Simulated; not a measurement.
All numbers below come from DFT PBE, scalar-relativistic, plane waves, PAW. All cells share a 420 eV cutoff and Γ-centred k meshes spaced at most about 0.3 Å⁻¹ (2π included). No spin polarisation.

Temperature and zero-point effects are left out.

Two relaxed structures of ZnCd5S6:

A. Space group P-4m2 (No. 115), tetragonal, a = 4.120 Å, c = 17.646 Å. Zn has 4 S at 2.40 Å; around Cd on a site of symmetry -4m2 lie 4 S at 2.56 Å; around Cd on a site of symmetry 2mm lie 4 S at 2.56 Å; Cd on a second site of symmetry 2mm has 4 S at 2.56 Å; S on its first site is surrounded by 4 Cd at 2.56 Å; 2 more sites not described.

B. Space group P3m1 (No. 156), trigonal, a = 4.129 Å, c = 20.336 Å. Zn is surrounded by 4 S at 2.35–2.47 Å; around Cd on its first site lie 4 S at 2.55–2.56 Å; around Cd on its second site lie 4 S at 2.55–2.57 Å; Cd on its third site has 4 S at 2.55–2.56 Å; S on its first site is surrounded by 4 Cd at 2.55–2.56 Å; 7 more sites not described.

Question: Which arrangement of the elements on these sites is preferred, and by what margin?

Answer: A is lower, by 7 meV/atom. The two share one framework of sites and differ in which element sits where. A has Zn and Cd ordered on zinc blende sites, space group P-4m2 (No. 115), 25.0 Å³/atom and a gap of 1.12 eV on its mesh; B has Zn and Cd ordered on zinc blende sites, space group P3m1 (No. 156), 25.0 Å³/atom and a gap of 1.09 eV. Counting S atoms around Cd and Zn (those within 1.25 times the shortest such distance or 1.15 times the sum of covalent radii, 1.27 where that leaves under three), A and B both have Zn 4, Cd 4. Both come from invented guesses.

Kohn–Sham gaps at this level usually fall short of measured ones. Cells relaxed within their symmetry can be saddle points.
